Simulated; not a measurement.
**LiAu, a known structure type with other elements, at an estimated volume**

```
Li Au
1.0
     3.16390    0.00000    0.00000
     0.00000    3.16390    0.00000
     0.00000    0.00000    3.16390
Li Au
1 1
Direct
  0.00000 0.00000 0.00000
  0.50000 0.50000 0.50000
```

Single point with r2SCAN, no spin polarisation. Cutoff 500 eV, PAW datasets, 11×11×11 Γ-centred k mesh, fermi-dirac filling (width 0.1 eV).

Formation energy: -0.52 eV an atom against the elements' usual phases (free molecules for gases, crystals otherwise, with no correction for O₂ or N₂), so it is bound against them; other compounds may still compete. Relaxing would lower it.
Electronic structure: It is a metal, with about 0.37 states/eV a cell as the mean within 0.25 eV of the Fermi level, mostly Li s (37 %) and Au s (34 %).
Contacts: Li–Au at 2.74 Å: least valence density 0.09 e/Å³ and ELF 0.03 there. Li–Li at 3.16 Å: least valence density 0.06 e/Å³ and ELF 0.05 there. Au–Au at 3.16 Å: least valence density 0.20 e/Å³ and ELF 0.21 there. Both are smooth PAW fields, read partly inside the augmentation spheres.
Forces: The forces vanish by the symmetry of the sites.
Charges: Bader charges in e: Li +0.87, Au -0.87. In the mean Li gives up most and Au takes most.
Stress: The pressure is -3.5 GPa (compression positive), so with the atoms held at these fractions the cell would first shrink.

Origin: a known structure type with other elements, at an estimated volume, so it need not be a known compound.

The run behind this (2 atoms in its input) took 17 s of wall time on one thread (processor not recorded). The program was a development build.
